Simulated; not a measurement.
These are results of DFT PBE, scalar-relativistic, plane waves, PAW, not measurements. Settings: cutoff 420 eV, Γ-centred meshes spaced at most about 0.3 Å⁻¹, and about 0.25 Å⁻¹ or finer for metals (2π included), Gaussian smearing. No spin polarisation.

These are static total energies at zero pressure.

Two relaxed structures of Sb2Te2O3:

A. Space group P6mm (No. 183), hexagonal, a = 5.861 Å, c = 7.612 Å. Around Sb lie 3 O at 1.99 Å; Te on its first site is surrounded by 1 Te at 2.60 Å; around Te on its second site lies 1 Te at 2.60 Å; O is surrounded by 2 Sb at 1.99 Å.

B. Space group Pcc2 (No. 27), orthorhombic, a = 8.322 Å, b = 8.970 Å, c = 5.773 Å. Sb is surrounded by 3 O at 2.01–2.02 Å; Te has 1 Te at 2.79 Å, 2 Te at 3.02 Å and 1 O at 3.06 Å; O on a site of symmetry 1 is surrounded by 2 Sb at 2.01 Å, 1 O at 2.72 Å, 3 O at 3.00–3.15 Å and 1 Te at 3.06 Å; O on a site of symmetry 2 has 2 Sb at 2.02 Å.

Question: Which form is favoured at zero pressure, and by what margin per atom?

Answer: B is lower, by 185 meV/atom. A has space group P6mm (No. 183), 32.3 Å³/atom and no gap on its mesh; B has space group Pcc2 (No. 27), 30.8 Å³/atom and a gap of 0.70 eV. Counting O atoms around Sb and Te (those within 1.25 times the shortest such distance or 1.15 times the sum of covalent radii; the shortest distance is added where it is long for a bond; a slash parts the counts of unlike sites), A has Sb 3, Te 6 from 3.8 Å/6 from 4.0 Å and B has Sb 3, Te 1 from 3.1 Å. A holds Te–Te pairs (shortest 2.60 Å); B holds Te–Te chains (shortest 2.79 Å). Both come from invented guesses.

No dispersion correction is applied, so the spacing and binding between layers, chains or molecules are poorly described (P6mm), and this can change margins and order among such cells. Spin–orbit coupling, which can matter for Sb and Te, is left out. Kohn–Sham gaps at this level usually fall short of measured ones. The missing spin–orbit coupling can work the other way here. Cells relaxed within their symmetry can be saddle points.
